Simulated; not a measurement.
Theory: DFT PBE, scalar-relativistic, plane waves, PAW. All cells share a 420 eV cutoff and Γ-centred k meshes spaced at most about 0.3 Å⁻¹ (about 0.25 or finer for metals, 2π included). No spin polarisation.

All energies are static (0 K, no zero-point motion).

Question: Order these relaxed structures of Ca2Ta3O by energy, lowest first, with the energy over the lowest of them.
A.

```cif
data_structure
_symmetry_space_group_name_H-M 'P4mm'
_symmetry_Int_Tables_number 99
_cell_length_a 3.9382
_cell_length_b 3.9382
_cell_length_c 9.1033
_cell_angle_alpha 90.000
_cell_angle_beta 90.000
_cell_angle_gamma 90.000
_cell_volume 141.18
loop_
_atom_site_label
_atom_site_type_symbol
_atom_site_symmetry_multiplicity
_atom_site_Wyckoff_symbol
_atom_site_fract_x
_atom_site_fract_y
_atom_site_fract_z
_atom_site_occupancy
Ca1 Ca 1 b 0.50000 0.50000 0.03463 1
Ca2 Ca 1 a 0.00000 0.00000 0.33578 1
Ta1 Ta 2 c 0.00000 0.50000 0.65807 1
Ta2 Ta 1 a 0.00000 0.00000 0.86370 1
O1 O 1 a 0.00000 0.00000 0.08910 1
```

B.

```cif
data_structure
_symmetry_space_group_name_H-M 'P4mm'
_symmetry_Int_Tables_number 99
_cell_length_a 3.2184
_cell_length_b 3.2184
_cell_length_c 12.2936
_cell_angle_alpha 90.000
_cell_angle_beta 90.000
_cell_angle_gamma 90.000
_cell_volume 127.34
loop_
_atom_site_label
_atom_site_type_symbol
_atom_site_symmetry_multiplicity
_atom_site_Wyckoff_symbol
_atom_site_fract_x
_atom_site_fract_y
_atom_site_fract_z
_atom_site_occupancy
Ca1 Ca 1 a 0.00000 0.00000 0.99384 1
Ca2 Ca 1 b 0.50000 0.50000 0.47546 1
Ta1 Ta 1 a 0.00000 0.00000 0.68760 1
Ta2 Ta 1 a 0.00000 0.00000 0.27823 1
Ta3 Ta 1 b 0.50000 0.50000 0.80131 1
O1 O 1 b 0.50000 0.50000 0.26357 1
```

Answer: A (0 meV/atom), B (346 meV/atom). Forms: A P4mm; B P4mm. Counting Ca or Ta atoms around O (for each partner element, those within 1.25 times its shortest distance or 1.15 times the sum of covalent radii, where it is the nearest in units of that sum or under 1.3): A has O 2; B has O 5. Both come from invented guesses.

These runs have no spin–orbit coupling, which can matter for Ta. A magnetic state wasn't ruled out in cells without spin, among them P4mm at 23.5 Å³/atom, P4mm at 21.2 Å³/atom. Cells relaxed within their symmetry can be saddle points. Some types were kept out of the candidates beforehand, so the set may lack a known form.
